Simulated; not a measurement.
The calculation used DFT PBE, scalar-relativistic, plane waves, PAW. Settings: cutoff 420 eV, Γ-centred meshes spaced at most about 0.3 Å⁻¹ (2π included), Gaussian smearing. No spin polarisation.

All energies are static (0 K, no zero-point motion).

Two relaxed structures of SnPb2O3:

A.

```xyz
12
Lattice="3.9871 0.0000 0.0000 0.0000 3.9871 0.0000 0.0000 0.0000 16.4080" Properties=species:S:1:pos:R:3 pbc="T T T"
Sn    0.0000    1.9936   12.1635
Sn    1.9936    0.0000    4.2445
Pb    0.0000    1.9936    1.2157
Pb    0.0000    1.9936    6.5837
Pb    1.9936    0.0000   15.1923
Pb    1.9936    0.0000    9.8243
O     0.0000    0.0000   11.0479
O     0.0000    0.0000    0.0000
O     0.0000    0.0000    5.3600
O     1.9936    1.9936   11.0479
O     1.9936    1.9936    0.0000
O     1.9936    1.9936    5.3600
```

B.

```xyz
12
Lattice="3.9854 0.0000 0.0000 0.0000 3.9854 0.0000 0.0000 0.0000 16.3907" Properties=species:S:1:pos:R:3 pbc="T T T"
Sn    1.9927    0.0000   15.0199
Sn    0.0000    1.9927    1.3709
Pb    1.9927    0.0000    3.7089
Pb    1.9927    0.0000    9.4124
Pb    0.0000    1.9927    6.9783
Pb    0.0000    1.9927   12.6819
O     1.9927    1.9927   13.9045
O     1.9927    1.9927    2.4863
O     1.9927    1.9927    8.1954
O     0.0000    0.0000   13.9045
O     0.0000    0.0000    2.4863
O     0.0000    0.0000    8.1954
```

Task: Which arrangement of the elements on these sites is preferred, and by what margin?

Result: They are level within the accuracy (2 meV/atom apart, with B the lower in these runs). The two share one framework of sites and differ in which element sits where. A has space group P4/nmm (No. 129), 21.7 Å³/atom and a gap of 1.13 eV on its mesh; B has space group P4/nmm (No. 129), 21.7 Å³/atom and a gap of 1.22 eV. Counting O atoms around Pb and Sn (those within 1.25 times the shortest such distance or 1.15 times the sum of covalent radii, 1.27 where that leaves under three), A and B both have Sn 4, Pb 4. In A, Sn is surrounded by 4 O at 2.28 Å; Pb on its first site is surrounded by 4 O at 2.33 Å; O on a site of symmetry 2mm is surrounded by 2 Sn at 2.28 Å, 2 Pb at 2.34 Å and 4 O at 2.82 Å; 2 more sites not described. In B, Sn has 4 O at 2.28 Å; around Pb on its first site lie 4 O at 2.34 Å; O on a site of symmetry 2mm is surrounded by 2 Sn at 2.28 Å, 2 Pb at 2.34 Å and 4 O at 2.82 Å; 2 more sites not described. Both come from invented guesses. Shaken at random and relaxed again, A came back. Shaken at random and relaxed again, B came back. The lowest form computed isn't among them: it has space group P4mm (No. 99), 21.3 Å³/atom and lies 7 meV/atom below the best shown.

Weakly bound directions are ill-defined at this level, which has no dispersion term (P4/nmm at 21.7 Å³/atom), and this can change margins and order among such cells. These runs have no spin–orbit coupling, which can matter for Pb. Kohn–Sham gaps at this level usually fall short of measured ones. The missing spin–orbit coupling can work the other way here.
